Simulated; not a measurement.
Method: DFT PBE, scalar-relativistic, plane waves, PAW, and for the lanthanide a 4f-in-core norm-conserving potential. All cells share a 690 eV cutoff and Γ-centred k meshes spaced at most about 0.3 Å⁻¹ (about 0.25 or finer for metals, 2π included). No spin polarisation.

Each guess is relaxed in cell and atoms at zero pressure, on a coarse mesh first where it starts far from rest and then on a converged one. The steps can't lower the symmetry of the start, but it can rise. Energies are static (0 K, no zero-point motion).

Two unrelaxed guesses for Tm₃BF:

Guess 1.

```yaml
crystal:
  lattice:
    - [5.36856, 0.00000, 0.00000]
    - [0.00000, 5.36856, 0.00000]
    - [0.00000, 0.00000, 3.28750]
  atoms:
    - { symbol: Tm, position: [0.00000, 0.50000, 0.00000] }
    - { symbol: Tm, position: [0.50000, 0.00000, 0.00000] }
    - { symbol: Tm, position: [0.00000, 0.00000, 0.00000] }
    - { symbol: B, position: [0.50000, 0.50000, 0.50000] }
    - { symbol: F, position: [0.00000, 0.00000, 0.50000] }
```

Guess 2.

```yaml
crystal:
  lattice:
    - [4.37394, 0.00000, 0.00000]
    - [0.00000, 4.37394, 0.00000]
    - [0.00000, 0.00000, 4.36752]
  atoms:
    - { symbol: Tm, position: [0.50000, 0.00000, 0.48536] }
    - { symbol: Tm, position: [0.50000, 0.50000, 0.98504] }
    - { symbol: Tm, position: [0.00000, 0.50000, 0.48536] }
    - { symbol: B, position: [0.50000, 0.50000, 0.48507] }
    - { symbol: F, position: [0.00000, 0.00000, 0.99676] }
```

Problem. Where do they end, and which end is lower?

Solution. Guess 2 ends lower, by 1.32 eV/atom. Guess 1: P4/mmm at 19.0 Å³/atom → P4/mmm at 27.6 Å³/atom; Guess 2: P4mm at 16.7 Å³/atom → P4/mmm at 24.4 Å³/atom. Counting B or Tm atoms around F (for each partner element, those within 1.25 times its shortest distance or 1.15 times the sum of covalent radii, where it is the nearest in units of that sum or under 1.3), the end of guess 1 has F 2 and the end of guess 2 has F 4. End of guess 1. Conventional cell: a = 5.860 Å, c = 4.023 Å. Around Tm on a site of symmetry mmm lie 2 Tm at 2.93 Å, 4 B at 3.55 Å and 4 F at 3.55 Å; B has 8 Tm at 3.55 Å and 2 B at 4.02 Å; around F lie 2 Tm at 2.01 Å; 1 more site not described. End of guess 2. Conventional cell: a = 4.920 Å, c = 5.039 Å. Tm on a site of symmetry mmm has 2 B at 2.46 Å and 2 F at 2.46 Å; B is surrounded by 6 Tm at 2.46–2.52 Å; F is surrounded by 4 Tm at 2.46 Å; 1 more site not described.

Cells without such a test can be saddle points. Shaken at random and relaxed again, the end of guess 2 came back.

The lanthanide is trivalent by construction, without f bands, f moments or other valences.
